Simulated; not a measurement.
# armchair BAs nanoribbon (N = 4, H edges): bands under strain

Aim: is the armchair BAs nanoribbon (N = 4, H edges) a metal or a semiconductor?

Main program and level: unnamed code; DFT PBE, plane waves, PAW; relaxation of a wire's period, in the first sound run; inputs show where later runs differ.

## (1) Set-up

The cell holds 12 atoms: 4 B, 4 As and 4 H. Cell: a = 14.690 Å, b = 7.000 Å, c = 5.880 Å, α = 90.0°, β = 90.0°, γ = 90.0°. Vacuum lies along a and b. The structure's axis is c.

As a file:

```cif
data_structure
_symmetry_space_group_name_H-M 'P 1'
_symmetry_Int_Tables_number 1
_cell_length_a 14.6900
_cell_length_b 7.0000
_cell_length_c 5.8800
_cell_angle_alpha 90.000
_cell_angle_beta 90.000
_cell_angle_gamma 90.000
_cell_volume 604.64
loop_
_atom_site_label
_atom_site_type_symbol
_atom_site_fract_x
_atom_site_fract_y
_atom_site_fract_z
_atom_site_occupancy
B1 B 0.32669 0.50000 0.00000 1
B2 B 0.55778 0.50000 0.00000 1
As3 As 0.32669 0.50000 0.33333 1
As4 As 0.55778 0.50000 0.33333 1
H5 H 0.74113 0.50000 0.40221 1
H6 H 0.23826 0.50000 0.46088 1
B7 B 0.44224 0.50000 0.50000 1
B8 B 0.67333 0.50000 0.50000 1
As9 As 0.44224 0.50000 0.83333 1
As10 As 0.67333 0.50000 0.83333 1
H11 H 0.25889 0.50000 0.90221 1
H12 H 0.76176 0.50000 0.96088 1
```

## (2) Relaxation of atoms and period

Band widths follow the bond lengths, so the wire is relaxed first. The atoms and the third cell vector are free; the box across stays fixed as vacuum. A Fermi-Dirac smearing is set since the result may be a metal. The pressure printed is a third of the stress's trace over the whole box, vacuum included; only the stress along the axis is relaxed.

input.yaml

```yaml
crystal:
  lattice:
    - [14.69, 0.0, 0.0]
    - [0.0, 7.0, 0.0]
    - [0.0, 0.0, 5.88]
  atoms:
    - { symbol: B, position: [0.326687414, 0.5, 0.0] }
    - { symbol: B, position: [0.55778473, 0.5, 0.0] }
    - { symbol: As, position: [0.326687414, 0.5, 0.333333333] }
    - { symbol: As, position: [0.55778473, 0.5, 0.333333333] }
    - { symbol: H, position: [0.741129795, 0.5, 0.402210884] }
    - { symbol: H, position: [0.238257318, 0.5, 0.460884354] }
    - { symbol: B, position: [0.442236072, 0.5, 0.5] }
    - { symbol: B, position: [0.673333389, 0.5, 0.5] }
    - { symbol: As, position: [0.442236072, 0.5, 0.833333333] }
    - { symbol: As, position: [0.673333389, 0.5, 0.833333333] }
    - { symbol: H, position: [0.258891007, 0.5, 0.902210884] }
    - { symbol: H, position: [0.761763484, 0.5, 0.960884354] }
kpoints:
  mp_grid: { grid: [1, 1, 14] }
scf:
  occupations: { method: fermi_dirac, width: 0.05 }
hamiltonian:
  xc: pbe
relax:
  cell: { fix: [a, b, alpha, beta, gamma] }
  max_steps: 45
  f_tol: 0.03
```

Started as:

```sh
$ dft run input.yaml --threads 4 --pin off --max-ram 16384MiB --backend cpu --events-out ev --progress --plain --runs-dir out
```

Numbers of over 12 decimals in the logs are rounded to 6 here.

Log:

```text
Engine: dft, aarch64-unknown-linux-gnu
Pseudopotentials: kind: paw
Pseudopotential: B, paw, valence charge 3, recommended cutoff 420 eV (normal), B.paw
Pseudopotential: As, paw, valence charge 15, recommended cutoff 420 eV (normal), As.paw
Pseudopotential: H, paw, valence charge 1, recommended cutoff 420 eV (normal), H.paw
Functional definition: PBE
  parameter kappa = 0.804
  parameter beta = 0.066725
  exchange = pbe_x(kappa = kappa, mu = beta*pi^2/3)
  correlation = pbe_c(beta = beta)
Crystal: 12 atoms, lattice volume = 604.640 Å³
Basis set: ecut = 420 eV, 11805 PW (Γ), exchange–correlation on 200×96×80 points (8 copies of the dense FFT grid, shifted against one another)
Bands: 50, of which v1, the nominal top of the filled ones, is band 38 counted from 1 (37 counted from 0)
Symmetry: 4 space group operations
Space group: Pmc21 (ITA 26), of the structure as read, at distance tolerance 8.5e-5 Å
k-points: 8 of 14 (time reversal used)
Non-local potential: B, projectors of the file, l = 0: 2, l = 1: 2, l = 2: 1
Non-local potential: As, projectors of the file, l = 0: 2, l = 1: 2, l = 2: 3, l = 3: 1
Non-local potential: H, projectors of the file, l = 0: 2, l = 1: 1
PAW form: soft (Blöchl's): semilocal exchange-correlation on the pseudo side does not see the compensation charge
PAW one-centre angular grid: B, 110 points (default); XC on 64 Gauss nodes
PAW one-centre angular grid: As, 590 points (default); XC on 64 Gauss nodes
PAW one-centre angular grid: H, 110 points (default); XC on 64 Gauss nodes
Initial density: superposition of atomic densities (neutral atoms: chi_scale 0, normalization atom), corrected by the library's trained network
Initial wavefunctions: pseudopotential atomic-orbital guess
Functional: x = pbe(κ = 0.804, μ = 0.219515), c = pbe(β = 0.066725)
SCF iter   1: F=—  HF=-20107.815879 eV  |F-HF|=—  |Δ(HF+E_count)|=         —  Δρ=1.61e-3  dr2=3.32e-2  ethr=1.77e-3  ⟨swp⟩=7.4  Hψ=1733  notcnv=0  defer=9
preconditioner: auto → Resta (q_TF=auto, 1.931 Å⁻¹)  ε∞=1.9  [insulator: Δε(μ)=1.627 eV  Ē_g=9.582 eV  σ=0.050 eV  W_gap=1.00  n_scr=70 (ndim 8)  ℏωp=9.1 eV  f_vac=0.650  D(μ)=0.00/eV (n_scr^D=0)  ε∞_Penn≈1.9  vacuum switching on, ρ_ref=6.7e-3 e/Å³]
SCF iter   2: F=—  HF=-20107.827842 eV  |F-HF|=—  |Δ(HF+E_count)|=   1.20e-2  Δρ=8.00e-4  dr2=5.73e-3  ethr=4.37e-5  ⟨swp⟩=3.0  Hψ=612  notcnv=0  defer=45
SCF iter   3: F=—  HF=-20107.832010 eV  |F-HF|=—  |Δ(HF+E_count)|=   4.17e-3  Δρ=3.51e-4  dr2=1.50e-3  ethr=7.54e-6  ⟨swp⟩=3.0  Hψ=621  notcnv=0  defer=45
SCF iter   4: F=—  HF=-20107.833213 eV  |F-HF|=—  |Δ(HF+E_count)|=   1.20e-3  Δρ=1.23e-4  dr2=2.38e-4  ethr=1.97e-6  ⟨swp⟩=2.1  Hψ=500  notcnv=0  defer=45
SCF iter   5: F=—  HF=-20107.833230 eV  |F-HF|=—  |Δ(HF+E_count)|=   1.70e-5  Δρ=4.10e-5  dr2=1.68e-5  ethr=3.13e-7  ⟨swp⟩=2.0  Hψ=475  notcnv=0  defer=45
SCF iter   6: F=—  HF=-20107.833155 eV  |F-HF|=—  |Δ(HF+E_count)|=   7.49e-5  Δρ=1.28e-5  dr2=9.36e-7  ethr=2.21e-8  ⟨swp⟩=2.0  Hψ=508  notcnv=0  defer=45
SCF iter   7: F=—  HF=-20107.833159 eV  |F-HF|=—  |Δ(HF+E_count)|=   3.94e-6  Δρ=4.24e-6  dr2=1.23e-7  ethr=1.23e-9  ⟨swp⟩=2.0  Hψ=667  notcnv=0  defer=45
SCF iter   8: F=-20107.833159 eV  HF=-20107.833159 eV  |F-HF|=2.05e-8  |Δ(HF+E_count)|=   2.97e-7  Δρ=1.38e-6  dr2=9.47e-9  ethr=1.32e-10  ⟨swp⟩=5.0  Hψ=1230  notcnv=0
SCF 1 converged in 8 iterations: F = -20107.833159 eV  dr2 = 9.47e-9
  greatest PAW one-centre occupation: 0.999 electrons in one spin orbital (limit 2), on the As atom at site 2 (counted from 0), in its partial waves of l = 2
relax step   1: F+E_penalty+E_count = -20107.83315883 eV  Δ(F+E_penalty+E_count) = +0.000e0 eV  max|allowed force component| = 1.211e0 eV/Å  Δτ_max = 0.0000 Å  P = -0.168 GPa  Ω = 604.640 Å³  fix = [a, b, alpha, beta, gamma]  reactions: a -0.219, b +0.311 GPa  (8 SCF iters, dr2 threshold 1.00e-7 eV, accepted)
Crystal: 12 atoms, lattice volume = 608.044 Å³
Basis set: ecut = 420 eV, 11865 PW (Γ), exchange–correlation on 200×96×80 points (8 copies of the dense FFT grid, shifted against one another)
Initial density: handed on by an earlier stage of this run
Initial wavefunctions: those handed on with the density
iter 1 solved again at ethr=9.07e-5 eV; its pass at ethr=3.10e-3 eV (dr2=6.89e-2 eV) is discarded
SCF iter   1: F=—  HF=-20107.989994 eV  |F-HF|=—  |Δ(HF+E_count)|=         —  Δρ=4.57e-3  dr2=7.05e-2  ethr=9.07e-5  ⟨swp⟩=2.9  Hψ=1798  notcnv=0
preconditioner: auto → Resta (q_TF=auto, 1.929 Å⁻¹)  ε∞=1.9  [insulator: Δε(μ)=1.592 eV  Ē_g=9.680 eV  σ=0.050 eV  W_gap=1.00  n_scr=70 (ndim 8)  ℏωp=9.0 eV  f_vac=0.649  D(μ)=0.00/eV (n_scr^D=0)  ε∞_Penn≈1.9  vacuum switching on, ρ_ref=6.8e-3 e/Å³]
SCF iter   2: F=—  HF=-20107.979293 eV  |F-HF|=—  |Δ(HF+E_count)|=   1.07e-2  Δρ=2.24e-3  dr2=1.58e-2  ethr=9.07e-5  ⟨swp⟩=2.0  Hψ=475  notcnv=0
SCF iter   3: F=—  HF=-20107.978251 eV  |F-HF|=—  |Δ(HF+E_count)|=   1.04e-3  Δρ=2.78e-4  dr2=1.18e-3  ethr=2.07e-5  ⟨swp⟩=2.0  Hψ=608  notcnv=0
SCF iter   4: F=—  HF=-20107.977966 eV  |F-HF|=—  |Δ(HF+E_count)|=   2.85e-4  Δρ=1.19e-4  dr2=1.49e-4  ethr=1.55e-6  ⟨swp⟩=2.0  Hψ=512  notcnv=0
SCF iter   5: F=—  HF=-20107.977957 eV  |F-HF|=—  |Δ(HF+E_count)|=   9.20e-6  Δρ=3.21e-5  dr2=8.30e-6  ethr=1.95e-7  ⟨swp⟩=2.0  Hψ=473  notcnv=0
SCF iter   6: F=-20107.977958 eV  HF=-20107.977958 eV  |F-HF|=1.55e-7  |Δ(HF+E_count)|=   5.66e-7  Δρ=9.26e-6  dr2=5.69e-7  ethr=1.58e-9  ⟨swp⟩=5.0  Hψ=1436  notcnv=0
SCF 2 converged in 6 iterations: F = -20107.977958 eV  dr2 = 5.69e-7
  greatest PAW one-centre occupation: 0.999 electrons in one spin orbital (limit 2), on the As atom at site 9 (counted from 0), in its partial waves of l = 2
relax step   2: F+E_penalty+E_count = -20107.97795769 eV  Δ(F+E_penalty+E_count) = -1.448e-1 eV  max|allowed force component| = 4.850e-1 eV/Å  Δτ_max = 0.0980 Å  P = +0.020 GPa  Ω = 608.044 Å³  energy of the carried Pulay correction = -6.798e-4 eV  fix = [a, b, alpha, beta, gamma]  reactions: a +0.177, b +0.301 GPa  (6 SCF iters, dr2 threshold 1.20e-6 eV, accepted)
Crystal: 12 atoms, lattice volume = 605.893 Å³
Basis set: ecut = 420 eV, 11845 PW (Γ), exchange–correlation on 200×96×80 points (8 copies of the dense FFT grid, shifted against one another)
iter 1 solved again at ethr=1.04e-5 eV; its pass at ethr=3.10e-3 eV (dr2=7.93e-3 eV) is discarded
SCF iter   1: F=—  HF=-20108.000225 eV  |F-HF|=—  |Δ(HF+E_count)|=         —  Δρ=1.37e-3  dr2=9.22e-3  ethr=1.04e-5  ⟨swp⟩=3.0  Hψ=1585  notcnv=0
preconditioner: auto → Resta (q_TF=auto, 1.930 Å⁻¹)  ε∞=1.9  [insulator: Δε(μ)=1.619 eV  Ē_g=9.695 eV  σ=0.050 eV  W_gap=1.00  n_scr=70 (ndim 8)  ℏωp=9.1 eV  f_vac=0.647  D(μ)=0.00/eV (n_scr^D=0)  ε∞_Penn≈1.9  vacuum switching on, ρ_ref=6.8e-3 e/Å³]
SCF iter   2: F=—  HF=-20107.998093 eV  |F-HF|=—  |Δ(HF+E_count)|=   2.13e-3  Δρ=6.27e-4  dr2=1.25e-3  ethr=1.04e-5  ⟨swp⟩=2.0  Hψ=511  notcnv=0
SCF iter   3: F=—  HF=-20107.997938 eV  |F-HF|=—  |Δ(HF+E_count)|=   1.55e-4  Δρ=1.78e-4  dr2=1.56e-4  ethr=1.64e-6  ⟨swp⟩=2.0  Hψ=484  notcnv=0
SCF iter   4: F=—  HF=-20107.997838 eV  |F-HF|=—  |Δ(HF+E_count)|=   9.96e-5  Δρ=4.30e-5  dr2=1.10e-5  ethr=2.06e-7  ⟨swp⟩=2.0  Hψ=537  notcnv=0
SCF iter   5: F=—  HF=-20107.997838 eV  |F-HF|=—  |Δ(HF+E_count)|=   5.66e-7  Δρ=1.27e-5  dr2=1.42e-6  ethr=1.58e-9  ⟨swp⟩=5.0  Hψ=1412  notcnv=0
SCF iter   6: F=-20107.997837 eV  HF=-20107.997838 eV  |F-HF|=1.36e-7  |Δ(HF+E_count)|=   3.62e-8  Δρ=4.66e-6  dr2=2.46e-7  ethr=1.58e-9  ⟨swp⟩=5.0  Hψ=1195  notcnv=0
SCF 3 converged in 6 iterations: F = -20107.997837 eV  dr2 = 2.46e-7
relax step   3: F+E_penalty+E_count = -20107.99783746 eV  Δ(F+E_penalty+E_count) = -1.988e-2 eV  max|allowed force component| = 8.105e-2 eV/Å  Δτ_max = 0.0266 Å  P = +0.079 GPa  Ω = 605.893 Å³  energy of the carried Pulay correction = -2.506e-4 eV  fix = [a, b, alpha, beta, gamma]  reactions: a -0.013, b +0.300 GPa  (6 SCF iters, dr2 threshold 1.20e-6 eV, accepted)
[...]
relax step   4: F+E_penalty+E_count = -20107.99856812 eV  Δ(F+E_penalty+E_count) = -7.307e-4 eV  max|allowed force component| = 9.724e-3 eV/Å  Δτ_max = 0.0077 Å  P = +0.104 GPa  Ω = 605.711 Å³  energy of the carried Pulay correction = -2.144e-4 eV  fix = [a, b, alpha, beta, gamma]  reactions: a +0.010, b +0.300 GPa  (5 SCF iters, dr2 threshold 4.11e-7 eV, accepted)
Initial wavefunctions: pseudopotential atomic-orbital guess (no wavefunctions were taken with the density)
iter 1 solved again at ethr=1.96e-7 eV; its pass at ethr=3.10e-3 eV (dr2=1.49e-4 eV) is discarded
SCF iter   1: F=—  HF=-20107.998675 eV  |F-HF|=—  |Δ(HF+E_count)|=         —  Δρ=1.24e-5  dr2=1.22e-7  ethr=1.96e-7  ⟨swp⟩=3.5  Hψ=2782  notcnv=0
preconditioner: auto → Resta (q_TF=auto, 1.930 Å⁻¹)  ε∞=1.9  [insulator: Δε(μ)=1.623 eV  Ē_g=9.698 eV  σ=0.050 eV  W_gap=1.00  n_scr=70 (ndim 8)  ℏωp=9.1 eV  f_vac=0.647  D(μ)=0.00/eV (n_scr^D=0)  ε∞_Penn≈1.9  vacuum switching on, ρ_ref=6.8e-3 e/Å³]
SCF iter   2: F=—  HF=-20107.998717 eV  |F-HF|=—  |Δ(HF+E_count)|=   4.19e-5  Δρ=6.21e-6  dr2=2.62e-8  ethr=1.60e-10  ⟨swp⟩=3.0  Hψ=795  notcnv=0
SCF iter   3: F=—  HF=-20107.998770 eV  |F-HF|=—  |Δ(HF+E_count)|=   5.25e-5  Δρ=2.38e-6  dr2=7.60e-9  ethr=3.44e-11  ⟨swp⟩=2.9  Hψ=587  notcnv=0
SCF iter   4: F=—  HF=-20107.998781 eV  |F-HF|=—  |Δ(HF+E_count)|=   1.08e-5  Δρ=2.30e-7  dr2=7.94e-10  ethr=1.00e-11  ⟨swp⟩=3.0  Hψ=599  notcnv=0
SCF iter   5: F=-20107.998781 eV  HF=-20107.998780 eV  |F-HF|=1.60e-7  |Δ(HF+E_count)|=   1.60e-7  Δρ=1.39e-7  dr2=9.39e-11  ethr=1.00e-12  ⟨swp⟩=3.4  Hψ=1660  notcnv=0
SCF 5 converged in 5 iterations: F = -20107.998781 eV  dr2 = 9.39e-11
relax step   5: F+E_penalty+E_count = -20107.99878059 eV  Δ(F+E_penalty+E_count) = -2.125e-4 eV  max|allowed force component| = 9.705e-3 eV/Å  Δτ_max = 0.0000 Å  P = +0.104 GPa  Ω = 605.711 Å³  fix = [a, b, alpha, beta, gamma]  reactions: a +0.008, b +0.300 GPa  stress off target by 3.02e-3 GPa on what of the cell is left free  SCF on the basis re-selected at this cell (its energy is not comparable with the rows above)  (5 SCF iters)
basis re-selected at this cell: Δ(F+E_penalty+E_count) = -2.125e-4 eV, ΔP = -0.000 GPa vs the last step (what re-selecting the basis moved, of the pressure what is left beyond the Pulay correction that the steps carried, after the strain that the cell walked since its last selection, with what the two solves' SCF thresholds leave and, on support functions, any second-order correction that the steps lacked; it is no m [...]
SCF converged after 5 iterations
Free energy (F): -20107.998781 eV
Harris-Foulkes:  -20107.998780 eV  (|F-HF|=1.60e-7)
Internal energy: -20107.998781 eV  (E = F + TS)
E sigma→0 (E₀):  -20107.998781 eV
Entropy (-TS):   -0.000000 eV (-0.000 meV/atom)
Fermi energy:    -1.256259 eV
--- Per-component energies (eV) ---
  E_band       = -1760.973839
  E_kinetic    = 650.130103
  E_local      = -22663.275239  (includes V_loc(G=0)·N_el)
  E_nonlocal   = -2623.506406
  E_hartree    = 11237.462999
  E_xc         = -473.269984
  E_vxc        = -505.118409  (∫ρ·V_xc dr)
  E_paw        = -7662.942674  (= ΣΔE_a)
  E_vpaw       = 905.875611  (= ΣTr[D̂ρ^β])
  E_aug_tail   = -0.004952  (compensation charges beyond the density's cutoff)
  E_ewald      = 1427.407373
  E_smearing   = -0.000000  (= −TS)
  E_closure    = 0.000000  (closes the sum)
  Σ components = -20107.998781   (vs F -20107.998781, Δ=0.00e0)
--- Forces (eV/Å), atoms counted from 1 ---
  atom   1  B     -0.00970499    -0.00000000    -0.00441543
  atom   2  B     -0.00581459    -0.00000000    -0.00128977
  atom   3  As    -0.00430533    -0.00000000     0.00065007
  atom   4  As     0.00185688     0.00000000     0.00394906
  atom   5  H     -0.00061450    -0.00000000     0.00025207
  atom   6  H      0.00334306     0.00000000     0.00085399
  atom   7  B      0.00581459     0.00000000    -0.00128977
  atom   8  B      0.00970499     0.00000000    -0.00441543
  atom   9  As    -0.00185688    -0.00000000     0.00394906
  atom  10  As     0.00430533     0.00000000     0.00065007
  atom  11  H      0.00061450     0.00000000     0.00025207
  atom  12  H     -0.00334306    -0.00000000     0.00085399
  max |Σ_I F_I| component: 6.53e-9 eV/Å
--- Stress (GPa, compression-positive) ---
        0.007975       0.000000      -0.000000
        0.000000       0.299944       0.000000
       -0.000000       0.000000       0.003020
  P = ⅓ Tr σ = 0.1036 GPa (1.036 kbar)
--- Relaxed structure (4 steps of the walk, 4 accepted, 1 SCFs on fresh bases) ---
  F+E_penalty+E_count = -20107.99878059 eV   max|allowed force component| = 9.705e-3 eV/Å   (the final SCF, on the basis selected at the relaxed cell)
  cell:  # Å, volume = 605.7114 Å³
    - [14.69, 0, 0]
    - [0, 7.0, 0]
    - [0, 0, 5.890416]
  atoms:
    - { symbol: B, position: [0.326527, 0.500000, 0.00210326] }
    - { symbol: B, position: [0.556657, 0.500000, 0.00467966] }
    - { symbol: As, position: [0.332405, 0.500000, 0.325442] }
    - { symbol: As, position: [0.558130, 0.500000, 0.337939] }
    - { symbol: H, position: [0.744858, 0.500000, 0.405309] }
    - { symbol: H, position: [0.244157, 0.500000, 0.454289] }
    - { symbol: B, position: [0.443364, 0.500000, 0.504680] }
    - { symbol: B, position: [0.673494, 0.500000, 0.502103] }
    - { symbol: As, position: [0.441891, 0.500000, 0.837939] }
    - { symbol: As, position: [0.667616, 0.500000, 0.825442] }
    - { symbol: H, position: [0.255163, 0.500000, 0.905309] }
    - { symbol: H, position: [0.755864, 0.500000, 0.954289] }
```

It took 25 s on 4 threads of Arm Neoverse V1, shared host; peak memory 0.98 GiB.

Step by step:

| step | energy less that of the first step (eV) | largest force component (eV/Å) | pressure (GPa) | volume (Å³) |
| --- | --- | --- | --- | --- |
| 1 | 0.0000 | 1.2111 | -0.17 | 604.64 |
| 2 | -0.1448 | 0.4850 | 0.02 | 608.04 |
| 3 | -0.1647 | 0.0810 | 0.08 | 605.89 |
| 4 | -0.1654 | 0.0097 | 0.10 | 605.71 |
| 5* | -0.1656 | 0.0097 | 0.10 | 605.71 |

Relaxation steps marked * repeat the geometry before them on a plane-wave basis chosen anew for their cell, so energy and pressure can jump there.

Forces are held to the 4 operations that the run works with; a distortion that breaks them can't arise in this run.

| cell as run | before | after | change |
| --- | --- | --- | --- |
| c (Å) | 5.880 | 5.890 | +0.2 % |

The atoms that moved most (Å, along periodic axes as changes of fractional coordinates times the final cell, across vacuum about the mean position):

| atom | dx | dy | dz | length |
| --- | --- | --- | --- | --- |
| As10 | -0.084 | 0.000 | -0.046 | 0.096 |
| As3 | 0.084 | 0.000 | -0.046 | 0.096 |
| H6 | 0.087 | 0.000 | -0.039 | 0.095 |
| H12 | -0.087 | 0.000 | -0.039 | 0.095 |
| H5 | 0.055 | 0.000 | 0.018 | 0.058 |
| H11 | -0.055 | 0.000 | 0.018 | 0.058 |
| B7 | 0.017 | 0.000 | 0.028 | 0.032 |
| B2 | -0.017 | 0.000 | 0.028 | 0.032 |

This step gave:

```yaml
cell_length_along_the_wire: 5.890 Å
```

The cell's length comes to 5.890 Å with spin left out.

## (3) The perfect wire

This step: DFT PBE, plane waves, PAW; bands of a perfect wire.

At the relaxed period the bands are computed along the axis; those that cross an energy going forward count the channels that a perfect wire would open there.

input.yaml

```yaml
crystal:
  lattice:
    - [14.69, 0.0, 0.0]
    - [0.0, 7.0, 0.0]
    - [0.0, 0.0, 5.8904156545]
  atoms:
    - { symbol: B, position: [0.326526541, 0.5, 0.002103256] }
    - { symbol: B, position: [0.556657162, 0.5, 0.00467966] }
    - { symbol: As, position: [0.332404948, 0.5, 0.325441699] }
    - { symbol: As, position: [0.558130241, 0.5, 0.337938618] }
    - { symbol: H, position: [0.744858155, 0.5, 0.40530939] }
    - { symbol: H, position: [0.244156562, 0.5, 0.45428928] }
    - { symbol: B, position: [0.44336364, 0.5, 0.50467966] }
    - { symbol: B, position: [0.673494261, 0.5, 0.502103256] }
    - { symbol: As, position: [0.441890562, 0.5, 0.837938618] }
    - { symbol: As, position: [0.667615854, 0.5, 0.825441699] }
    - { symbol: H, position: [0.255162647, 0.5, 0.90530939] }
    - { symbol: H, position: [0.75586424, 0.5, 0.95428928] }
kpoints:
  mp_grid: { grid: [1, 1, 14] }
  band_path: { path: ["Γ", Z], npoints: 90 }
scf:
  occupations: { method: fermi_dirac, width: 0.05 }
hamiltonian:
  xc: pbe
output:
  dos: { e_range: [-5, 4] }
  write_potential: true
  write_density: true
  volumetric_format: npy
```

Log:

```text
[...]
Crystal: 12 atoms, lattice volume = 605.711 Å³
Basis set: ecut = 420 eV, 11829 PW (Γ)
Bands: 50, of which v1, the nominal top of the filled ones, is band 38 counted from 1 (37 counted from 0)
Symmetry: 4 space group operations
[...]
k-points: 8 of 14 (time reversal used)
[...]
SCF iter   1: F=—  HF=-20107.980859 eV  |F-HF|=—  |Δ(HF+E_count)|=         —  Δρ=1.55e-3  dr2=3.25e-2  ethr=1.77e-3  ⟨swp⟩=7.1  Hψ=1712  notcnv=0  defer=11
[...]
SCF iter   7: F=-20107.998788 eV  HF=-20107.998788 eV  |F-HF|=2.75e-7  |Δ(HF+E_count)|=   3.89e-6  Δρ=4.05e-6  dr2=9.23e-8  ethr=1.32e-10  ⟨swp⟩=11.6  Hψ=1904  notcnv=0
SCF 1 converged in 7 iterations: F = -20107.998788 eV  dr2 = 9.23e-8
[...]
NSCF: frozen V_eff on 91 k-points
WARN: The output density's exchange-correlation potential varies sharply where the density is thin. Do not read a vacuum level from v_tot or v_xc, or from such a field of the output density. On a cell that repeats whose density bears no net charge and no dipole along the vacuum's axis use v_es (v_loc + v_h of the components); under efield.dipole_correction with no amplitude use v_es + v_field, which holds any externa [...]
SCF converged after 7 iterations
Free energy (F): -20107.998788 eV
[...]
Internal energy: -20107.998788 eV  (E = F + TS)
E sigma→0 (E₀):  -20107.998788 eV
Entropy (-TS):   -0.000000 eV (-0.000 meV/atom)
Fermi energy:    -1.256207 eV
[...]
--- Band table (eV; the first three rows and the last of 8) ---
  k-point 0: bands = [... 34 lower, -3.9980, -3.7834, -2.2035, -2.0806, -0.4575, -0.3373, 1.5353, 1.6524, ... 8 higher]
  k-point 1: bands = [... 34 lower, -4.0363, -3.7683, -2.3147, -2.1118, -0.3291, -0.3187, 1.5438, 1.6400, ... 8 higher]
  k-point 2: bands = [... 34 lower, -4.1574, -3.7237, -2.5791, -2.2008, -0.2634, -0.0143, 1.5617, 1.5820, ... 8 higher]
  k-point 7: bands = [... 34 lower, -4.1605, -4.1605, -3.0623, -3.0623, 0.5001, 0.5001, 1.2864, 1.2864, ... 8 higher]
```

The job ended after 46 s (4 threads; peak memory 1.8 GiB).

Reading the cycles: dr2 is the Hartree energy of the density residual (eV), the measure of convergence; HF is the Harris–Foulkes estimate of the energy, which meets the free energy F at convergence.

This step gave:

```
band gap : 1.623 eV
```

Electronic bands along the path, in eV, zero at the Fermi level:

| point | band 35 | band 36 | band 37 | band 38 | band 39 | band 40 | band 41 | band 42 |
| --- | --- | --- | --- | --- | --- | --- | --- | --- |
| Γ | -2.74 | -2.53 | -0.95 | -0.82 | 0.80 | 0.92 | 2.79 | 2.91 |
| halfway | -3.18 | -2.35 | -1.81 | -1.16 | 1.14 | 1.85 | 2.66 | 2.76 |
| Z | -2.90 | -2.90 | -1.81 | -1.81 | 1.76 | 1.76 | 2.54 | 2.54 |

The gap is 1.62 eV, with spin left out.

On this path the gap is direct, 1.62 eV, with the valence top at Γ and the conduction bottom at Γ.

[end of part 1 of 3]

[Logs are printed without paths, hosts, clocks, repeated set-up lines and the standing remarks that a program may print on its own settings, such as how far it seeks lower states.]

[Hosts, paths, dates, database ids (printed as entryN), source tags and the programs' standing remarks are cut or masked in the printed files.]
